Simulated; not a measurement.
# armchair SiC nanoribbon (N = 4, H edges): bands by functional and under strain, part 2 of 3

What gap, if any, does the armchair SiC nanoribbon (N = 4, H edges) have, and how does it change with the functional and under strain?

DFT PBE, plane waves, PAW; relaxation of a wire's period (the session's first sound run).

So far. Step 2 (Relaxing the period): The cell's length comes to 5.414 Å with spin left out.

### 3. The wire at its relaxed period

This step: DFT PBE, plane waves, PAW; channels and complex bands of a perfect wire.

At the relaxed period the Bloch states of the perfect wire are found at each energy: those that move forward count the open channels, and those that decay describe how a disturbance dies away inside the wire itself. An energy step of 0.035 eV is under the 0.039 eV that the program asks for its thermal average at 300 K.

input.yaml

```yaml
crystal:
  lattice:
    - [14.11, 0.0, 0.0]
    - [0.0, 7.0, 0.0]
    - [0.0, 0.0, 5.4140706792]
  atoms:
    - { symbol: Si, position: [0.340057344, 0.5, 0.008443935] }
    - { symbol: Si, position: [0.55630642, 0.5, 0.001245096] }
    - { symbol: C, position: [0.336152888, 0.5, 0.330754854] }
    - { symbol: C, position: [0.553442137, 0.5, 0.332839286] }
    - { symbol: H, position: [0.751505477, 0.5, 0.370630846] }
    - { symbol: H, position: [0.267522763, 0.5, 0.423497528] }
    - { symbol: Si, position: [0.44369358, 0.5, 0.501245096] }
    - { symbol: Si, position: [0.659942656, 0.5, 0.508443935] }
    - { symbol: C, position: [0.446557863, 0.5, 0.832839286] }
    - { symbol: C, position: [0.663847112, 0.5, 0.830754854] }
    - { symbol: H, position: [0.248494523, 0.5, 0.870630846] }
    - { symbol: H, position: [0.732477237, 0.5, 0.923497528] }
kpoints:
  mp_grid: { grid: [1, 1, 15] }
  band_path: { path: ["Γ", Z], npoints: 50 }
scf:
  occupations: { method: fermi_dirac, width: 0.05 }
hamiltonian:
  xc: pbe
output:
  transmission:
    e_range: [-2, 2]
    de: 0.035
    kmesh: [1, 1]
    reduced_basis: true
    leads: [[0, 0]]
  dos: { e_range: [-5, 4] }
  write_potential: true
  write_density: true
  volumetric_format: npy
  elf: true
```

Launch:

```bash
$ dft run input.yaml --threads 8 --pin off --max-ram 16384MiB --backend cpu --events-out ev --progress --plain --runs-dir out
```

Numbers of over 12 decimals in the logs are rounded to 6 here.

Log:

```text
[...]
Crystal: 12 atoms, lattice volume = 534.748 Å³
Basis set: ecut = 420 eV, 10451 PW (Γ)
Bands: 30, of which v1, the nominal top of the filled ones, is band 18 counted from 1 (17 counted from 0)
Symmetry: 4 space group operations
[...]
k-points: 8 of 15 (time reversal used)
[...]
SCF iter   1: F=—  HF=-3607.066017 eV  |F-HF|=—  |Δ(HF+E_count)|=         —  Δρ=1.88e-3  dr2=3.10e-2  ethr=1.77e-3  ⟨swp⟩=8.1  Hψ=1512  notcnv=0  defer=9
[...]
SCF iter   8: F=-3607.079931 eV  HF=-3607.079931 eV  |F-HF|=1.23e-8  |Δ(HF+E_count)|=   3.00e-8  Δρ=1.15e-6  dr2=4.14e-9  ethr=2.78e-10  ⟨swp⟩=12.9  Hψ=1128  notcnv=0
SCF 1 converged in 8 iterations: F = -3607.079931 eV  dr2 = 4.14e-9
[...]
NSCF: frozen V_eff on 51 k-points
transmission: 7 of 42 steps passed
transmission: 14 of 42 steps passed
[...]
transmission: 42 of 42 steps passed
WARN: The output density's exchange-correlation potential varies sharply where the density is thin. Do not read a vacuum level from v_tot or v_xc, or from such a field of the output density. On a cell that repeats whose density bears no net charge and no dipole along the vacuum's axis use v_es (v_loc + v_h of the components); under efield.dipole_correction with no amplitude use v_es + v_field, which holds any externa [...]
Second SCF, for the conductance: iteration 1, dr2 4.781e-9 eV
Second SCF, for the conductance: iteration 2, dr2 2.053e-9 eV
Second SCF, for the conductance: iteration 3, dr2 3.656e-10 eV
transmission: 7 of 42 steps passed
transmission: 14 of 42 steps passed
[...]
transmission: 42 of 42 steps passed
SCF converged after 8 iterations
Free energy (F): -3607.079931 eV
[...]
Internal energy: -3607.079931 eV  (E = F + TS)
E sigma→0 (E₀):  -3607.079931 eV
Fermi energy:    -1.334883 eV
[...]
--- Band table (eV; the first three rows and the last of 8) ---
  k-point 0: bands = [... 14 lower, -4.5112, -4.2416, -2.8092, -2.5465, -0.0661, -0.0637, 0.7236, 1.6395, ... 8 higher]
  k-point 1: bands = [... 14 lower, -4.5307, -4.2273, -2.8856, -2.5666, -0.0682, 0.0249, 0.7381, 1.6596, ... 8 higher]
  k-point 2: bands = [... 14 lower, -4.5970, -4.1853, -3.0867, -2.6267, -0.0687, 0.2602, 0.7841, 1.7182, ... 8 higher]
  k-point 7: bands = [... 14 lower, -4.8516, -4.5997, -3.5399, -3.3676, 0.3568, 0.5468, 1.5409, 1.5754, ... 8 higher]
--- Transmission ---
  basis      : 873 plane waves across, 7 finite elements along
  points     : 1, standing for a mesh of 1 x 1
  filling    : by a second SCF (3 iterations) under fermi_dirac of width 0.025852 eV on a mesh of 1 x 1 x 25, whose Fermi level is -1.323708 eV
  energies   : 115 from -2.000000 to 1.990000 eV about the Fermi level, 0.035000 eV apart; the leads are filled to 0.000000 eV, and channels, transmission and decay are at -0.005000 eV
  crystal 0  : C4H4Si4, at the sites [0, 0], period 5.4141 Å: whole cells are its period
    offset         : up to 0.0000 Å between an atom of the period and one for which it stands
    filled         : 0.3 meV over the level at which it is neutral
    channels       : 0.000000e0 a spin
    conductance    : 3.4958e-7 S/m² at 300 K; may be off by some 0.7 % by where its bands' edges are placed, 0.3 % from the distance to neutral
    slowest decay  : 0.2135 /Å at (0.0000, 0.0000)
```

The job ended after 2.1 min (8 threads of Intel Xeon Platinum 8488C (Sapphire Rapids), shared host; peak memory 2.1 GiB).

In the SCF lines HF is the Harris–Foulkes energy and dr2 the Hartree energy of the density residual, in eV; the loop may stop once dr2 is under the threshold and the program's other checks hold. Hψ counts applications of the Hamiltonian.

This step gave:

| Quantity | Value |
| --- | --- |
| channels at the energy nearest the Fermi level, one spin | 0 |
| conductance of the lead as this run defines it | 4.46e-21 G₀ |
| slowest decay in the lead at the energy nearest the Fermi level | 0.2135 Å⁻¹ |
| band gap | 2.477 eV |

Open channels of the lead, one spin against energy, zero at the Fermi level:

```csv
energy (eV),"open channels of the lead, one spin"
-2.000,2
-1.895,2
-1.790,2
-1.685,2
-1.615,2
-1.510,2
-1.405,1
-1.300,1
-1.195,0
-1.090,0
-0.985,0
-0.915,0
-0.810,0
-0.705,0
-0.600,0
-0.495,0
-0.390,0
-0.285,0
-0.215,0
-0.110,0
-0.005,0
0.100,0
0.205,0
0.310,0
0.415,0
0.485,0
0.590,0
0.695,0
0.800,0
0.905,0
1.010,0
1.115,0
1.185,0
1.290,2
1.395,2
1.500,2
1.605,2
1.710,2
1.815,2
1.885,2
```

The slowest values at each energy, most degenerate partners merged, listed up to 1.5 1/Å. Table of Im kz of the slowest decaying states by energy, zero at the Fermi level:

```csv
energy (eV),decay 1 (Å⁻¹),decay 2 (Å⁻¹),decay 3 (Å⁻¹),decay 4 (Å⁻¹)
-2.000,0.360,0.370,0.484,0.880
-1.790,0.368,0.383,0.504,0.840
-1.615,0.373,0.391,0.517,0.805
-1.405,0.0766,0.378,0.399,0.531
-1.195,0.0919,0.138,0.381,0.405
-0.985,0.171,0.270,0.383,0.410
-0.810,0.190,0.376,0.383,0.413
-0.600,0.204,0.383,0.415,0.477
-0.390,0.212,0.381,0.415,0.475
-0.215,0.215,0.379,0.415,0.467
-0.005,0.214,0.375,0.413,0.453
0.205,0.207,0.370,0.410,0.434
0.415,0.196,0.364,0.405,0.408
0.590,0.182,0.357,0.381,0.400
0.800,0.158,0.339,0.348,0.393
1.010,0.122,0.278,0.338,0.384
1.185,0.0689,0.184,0.327,0.375
1.395,0.263,0.313,0.363,0.527
1.605,0.297,0.321,0.351,0.458
1.815,0.277,0.347,0.347,0.349
```

The electronic bands at the labelled points (eV, zero at the Fermi level):

```csv
point,band 15,band 16,band 17,band 18,band 19,band 20,band 21,band 22
Γ,-3.18,-2.91,-1.47,-1.21,1.27,1.27,2.06,2.97
halfway,-3.45,-2.72,-2.24,-1.49,1.31,2.15,2.30,2.80
Z,-3.39,-3.39,-2.12,-2.12,1.78,1.78,2.91,2.91
```

Valence density in the ca plane at fractional y = 0.500, with atoms of Si and C and H within 0.2 Å of it. It is the smooth field of the valence electrons, not physical close to the nuclei.

Ten even steps from '_' (0.0 e/Å³) to '@' (1.8 e/Å³), each cell a mean:
```
______________________________
______________________________
______________________________
______________________________
______________________________
________..++==..________..::::
::______..==++--......::==%%##
..______..::::....--++%%@@@@++
::..____..::::....::==##%%%%++
....::--++##**--......::--==--
__..==##@@@@%%--..______......
....::--**##**--......::--==--
::..__....::::....::==**%%%%++
::..____..::::__..--++##@@@@**
::..::::==++++--......::==++==
__..==##@@@@%%--..______..::..
....--++##@@%%--..______..--::
::..__..::==##--______..==##==
____________..__________::--::
______________________________
______________________________
______________________________
______________________________
______________________________
```
Columns run along c (5.4 Å), rows up along a (14.1 Å). Atoms in or near the plane, at fractional coordinates: Si at (0.01, 0.34), Si at (0.00, 0.56), C at (0.33, 0.34), C at (0.33, 0.55), H at (0.37, 0.75), H at (0.42, 0.27), Si at (0.50, 0.44), Si at (0.51, 0.66), C at (0.83, 0.45), C at (0.83, 0.66), H at (0.87, 0.25), H at (0.92, 0.73).

ELF in the ca plane at fractional y = 0.500, with atoms of Si and C and H within 0.2 Å of it. It is the smooth field of the valence electrons, not physical close to the nuclei.

Ten even steps from '0' (0.00 × 1e-1) to '9' (9.99 × 1e-1), each cell a mean:
```
000000000000000
000000000000000
000024420000000
000289972000000
300599995000367
820699996102799
930599995356899
620146542686357
621246532586468
436767884234687
248842674101332
436767884235787
621246642687468
620124332687357
524568873356788
338842674102443
437756885004787
832369997028999
820048993039999
710003530018999
300000000004887
000000000000221
000000000000000
000000000000000
```
Columns run along c (5.4 Å), rows up along a (14.1 Å). Atoms in or near the plane, at fractional coordinates: Si at (0.01, 0.34), Si at (0.00, 0.56), C at (0.33, 0.34), C at (0.33, 0.55), H at (0.37, 0.75), H at (0.42, 0.27), Si at (0.50, 0.44), Si at (0.51, 0.66), C at (0.83, 0.45), C at (0.83, 0.66), H at (0.87, 0.25), H at (0.92, 0.73).

Electrostatic potential energy in the ca plane at fractional y = 0.500, with atoms of Si and C and H within 0.2 Å of it. With pseudopotentials it is smooth inside the atoms' cores, unlike the true potential.

Ten even steps from '_' (-63 eV) to '@' (2 eV), each cell a mean:
```
@@@@@@@@@@@@@@@@@@@@@@@@@@@@@@
@@@@@@@@@@@@@@@@@@@@@@@@@@@@@@
@@@@@@@@@@@@@@@@@@@@@@@@@@@@@@
@@@@@@@@@@@@@@@@@@@@@@@@@@@@@@
@@@@@@@@@@@@@@@@@@@@@@@@@@@@@@
@@@@@@@@%%==**@@@@@@@@@@@@%%##
%%@@@@@@@@##****##%%@@%%##++==
@@@@@@@@@@##--__..==##==..::##
%%@@@@@@@@##--__..==##++::--##
--++%%%%**++****##%%@@@@%%**==
__..****..__--%%@@@@@@@@%%==__
--++%%%%**==**##%%%%@@@@%%**==
%%@@@@@@@@##==..::++##++::--##
%%@@@@@@@@##::____==##==....**
==**%%%%##****++**%%@@%%####++
__..****..__==%%@@@@@@@@%%++__
::==####==--++%%@@@@@@@@%%**--
%%%%@@@@@@##--**@@@@@@@@##==##
@@@@@@@@@@@@@@@@@@@@@@@@%%**%%
@@@@@@@@@@@@@@@@@@@@@@@@@@@@@@
@@@@@@@@@@@@@@@@@@@@@@@@@@@@@@
@@@@@@@@@@@@@@@@@@@@@@@@@@@@@@
@@@@@@@@@@@@@@@@@@@@@@@@@@@@@@
@@@@@@@@@@@@@@@@@@@@@@@@@@@@@@
```
Columns run along c (5.4 Å; values clipped at the 3rd and 97th percentile), rows up along a (14.1 Å). Atoms in or near the plane, at fractional coordinates: Si at (0.01, 0.34), Si at (0.00, 0.56), C at (0.33, 0.34), C at (0.33, 0.55), H at (0.37, 0.75), H at (0.42, 0.27), Si at (0.50, 0.44), Si at (0.51, 0.66), C at (0.83, 0.45), C at (0.83, 0.66), H at (0.87, 0.25), H at (0.92, 0.73).

By hand: a barrier of this wire, of length L, would pass T ∝ exp(−2κL) at this energy; with κ = 0.213 Å⁻¹ one decade takes ln 10 / (2κ) = 5.39 Å.

At the computed energy nearest the Fermi level there are 0 channels a spin, and the thermal average gives 4.5e-21 G₀; the gap is 2.48 eV.

### 4. Another level of theory, level LDA, cutoff 420 eV

This step: DFT LDA, plane waves, PAW; bands of a perfect wire at the PBE geometry.

The atoms stay at the PBE geometry and the functional changes. At fixed atoms LDA and the gradient-corrected functionals usually give like bands; this run checks that. Against the first PBE run of this kind, the mesh along the wire has 12 points against 15.

Edit input.yaml of step 3 so:

```diff
@@ -19,3 +19,3 @@
 kpoints:
-  mp_grid: { grid: [1, 1, 15] }
+  mp_grid: { grid: [1, 1, 12] }
   band_path: { path: ["Γ", Z], npoints: 50 }
@@ -24,14 +24,2 @@
 hamiltonian:
-  xc: pbe
-output:
-  transmission:
-    e_range: [-2, 2]
-    de: 0.035
-    kmesh: [1, 1]
-    reduced_basis: true
-    leads: [[0, 0]]
-  dos: { e_range: [-5, 4] }
-  write_potential: true
-  write_density: true
-  volumetric_format: npy
-  elf: true
+  xc: lda
```

Log:

```text
[...]
Crystal: 12 atoms, lattice volume = 534.748 Å³
Basis set: ecut = 420 eV, 10451 PW (Γ)
Bands: 30, of which v1, the nominal top of the filled ones, is band 18 counted from 1 (17 counted from 0)
Symmetry: 4 space group operations
[...]
k-points: 7 of 12 (time reversal used)
[...]
SCF iter   1: F=—  HF=-3464.489565 eV  |F-HF|=—  |Δ(HF+E_count)|=         —  Δρ=4.34e-3  dr2=1.07e-1  ethr=1.77e-3  ⟨swp⟩=7.7  Hψ=1316  notcnv=0  defer=12
[...]
SCF iter   8: F=-3464.474869 eV  HF=-3464.474869 eV  |F-HF|=3.18e-8  |Δ(HF+E_count)|=   3.78e-7  Δρ=1.94e-6  dr2=2.16e-8  ethr=2.78e-10  ⟨swp⟩=13.1  Hψ=1031  notcnv=0
SCF 1 converged in 8 iterations: F = -3464.474869 eV  dr2 = 2.16e-8
[...]
SCF converged after 8 iterations
Free energy (F): -3464.474869 eV
[...]
Internal energy: -3464.474869 eV  (E = F + TS)
E sigma→0 (E₀):  -3464.474869 eV
Fermi energy:    -1.548558 eV
[...]
--- Band table (eV; the first three rows and the last of 7) ---
  k-point 0: bands = [... 14 lower, -4.6908, -4.4425, -2.9946, -2.7409, -0.2965, -0.2930, 0.5932, 1.5092, ... 8 higher]
  k-point 1: bands = [... 14 lower, -4.7180, -4.4200, -3.1138, -2.7718, -0.2983, -0.1590, 0.6139, 1.5300, ... 8 higher]
  k-point 2: bands = [... 14 lower, -4.8194, -4.3545, -3.4084, -2.8643, -0.2991, 0.1844, 0.6826, 1.4236, ... 8 higher]
  k-point 6: bands = [... 14 lower, -4.9287, -4.9287, -3.6514, -3.6514, 0.1994, 0.1994, 1.3714, 1.3714, ... 8 higher]
```

Run time: 5.5 s. Hardware: 8 threads; peak memory 1.3 GiB.

This step gave:

```
band gap : 2.440 eV
```

Electronic bands along the path, in eV, zero at the Fermi level:

```csv
point,band 15,band 16,band 17,band 18,band 19,band 20,band 21,band 22
Γ,-3.14,-2.89,-1.45,-1.19,1.25,1.26,2.14,3.06
halfway,-3.39,-2.71,-2.22,-1.47,1.28,2.14,2.36,2.76
Z,-3.38,-3.38,-2.10,-2.10,1.75,1.75,2.92,2.92
```

The gap is 2.44 eV, against 2.48 eV under PBE at the relaxed period.

### 5. Levels at the same atoms, level PBEsol, cutoff 420 eV

This step: DFT PBEsol, plane waves, PAW; bands of a perfect wire at the PBE geometry.

The atoms stay at the PBE geometry and the functional changes. At fixed atoms LDA and the gradient-corrected functionals usually give like bands; this run checks that. Against the first PBE run of this kind, the mesh along the wire has 12 points against 15.

Edit input.yaml of step 4 so:

```diff
@@ -24,2 +24,2 @@
 hamiltonian:
-  xc: lda
+  xc: pbesol
```

Log:

```text
[...]
Crystal: 12 atoms, lattice volume = 534.748 Å³
Basis set: ecut = 420 eV, 10451 PW (Γ)
Bands: 30, of which v1, the nominal top of the filled ones, is band 18 counted from 1 (17 counted from 0)
Symmetry: 4 space group operations
[...]
k-points: 7 of 12 (time reversal used)
[...]
--- Band table (eV; the first three rows and the last of 7) ---
  k-point 0: bands = [... 14 lower, -4.5235, -4.2863, -2.8441, -2.5823, -0.1182, -0.1131, 0.7729, 1.6762, ... 8 higher]
  k-point 1: bands = [... 14 lower, -4.5526, -4.2639, -2.9627, -2.6137, -0.1168, 0.0196, 0.7939, 1.7057, ... 8 higher]
  k-point 2: bands = [... 14 lower, -4.6589, -4.1988, -3.2563, -2.7073, -0.1138, 0.3648, 0.8636, 1.6219, ... 8 higher]
  k-point 6: bands = [... 14 lower, -4.7771, -4.7771, -3.4958, -3.4958, 0.3966, 0.3966, 1.5525, 1.5525, ... 8 higher]
[key lines of the parts left out:]
SCF converged after 8 iterations
Free energy (F): -3531.300783 eV
Fermi energy:    -1.377864 eV
```

Wall time 6 s (8 threads); peak memory 1.3 GiB.

The gap is 2.46 eV, against 2.48 eV under PBE at the relaxed period.

### 6. Another level of theory, level r2SCAN, cutoff 500 eV

This step: DFT r2SCAN, plane waves, PAW; bands of a perfect wire at the PBE geometry.

The atoms stay at the PBE geometry and the functional changes. r2SCAN also reads the kinetic-energy density; it often gives larger moments and wider gaps than PBE, at a higher cost. Against the first PBE run of this kind, the cutoff is 500 eV against 420 and the mesh along the wire has 12 points against 15.

Edit input.yaml of step 5 so:

```diff
@@ -24,2 +24,2 @@
 hamiltonian:
-  xc: pbesol
+  xc: r2scan
```

Log:

```text
[...]
Crystal: 12 atoms, lattice volume = 534.748 Å³
Basis set: ecut = 500 eV, 13585 PW (Γ), exchange–correlation on 432×216×160 points (64 copies of the dense FFT grid, shifted against one another)
Bands: 30, of which v1, the nominal top of the filled ones, is band 18 counted from 1 (17 counted from 0)
Symmetry: 4 space group operations
[...]
k-points: 7 of 12 (time reversal used)
[...]
--- Band table (eV; the first three rows and the last of 7) ---
  k-point 0: bands = [... 14 lower, -4.7564, -4.4794, -2.9751, -2.6912, 0.0529, 0.0575, 1.0477, 2.1551, ... 8 higher]
  k-point 1: bands = [... 14 lower, -4.7908, -4.4560, -3.0959, -2.7248, 0.0510, 0.2002, 1.0707, 2.1007, ... 8 higher]
  k-point 2: bands = [... 14 lower, -4.9102, -4.3880, -3.3976, -2.8245, 0.0590, 0.5616, 1.1466, 1.9105, ... 8 higher]
  k-point 6: bands = [... 14 lower, -4.9896, -4.9896, -3.6509, -3.6509, 0.6084, 0.6084, 1.9246, 1.9246, ... 8 higher]
[key lines of the parts left out:]
SCF converged after 8 iterations
Free energy (F): -3623.382729 eV
Fermi energy:    -1.347211 eV
```

It took 11 s on 8 threads; peak memory 2.3 GiB.

The gap is 2.74 eV, against 2.48 eV under PBE at the relaxed period.

### 7. Comparing the runs

Times are for 8 threads of Intel Xeon Platinum 8488C (Sapphire Rapids), shared host. Results by setting:

```csv
no.,level,band gap (eV),time,memory (GiB)
1,LDA,2.440,5.5 s,1.3
2,PBEsol,2.464,6 s,1.3
3,r2SCAN,2.742,11 s,2.3
```

(Part 2 of 3 ends here.)

[Logs are printed without paths, hosts, clocks, repeated set-up lines and the standing remarks that a program may print on its own settings, such as how far it seeks lower states.]

[Hosts, paths, dates, database ids (printed as entryN), source tags and the programs' standing remarks are cut or masked in the printed files.]
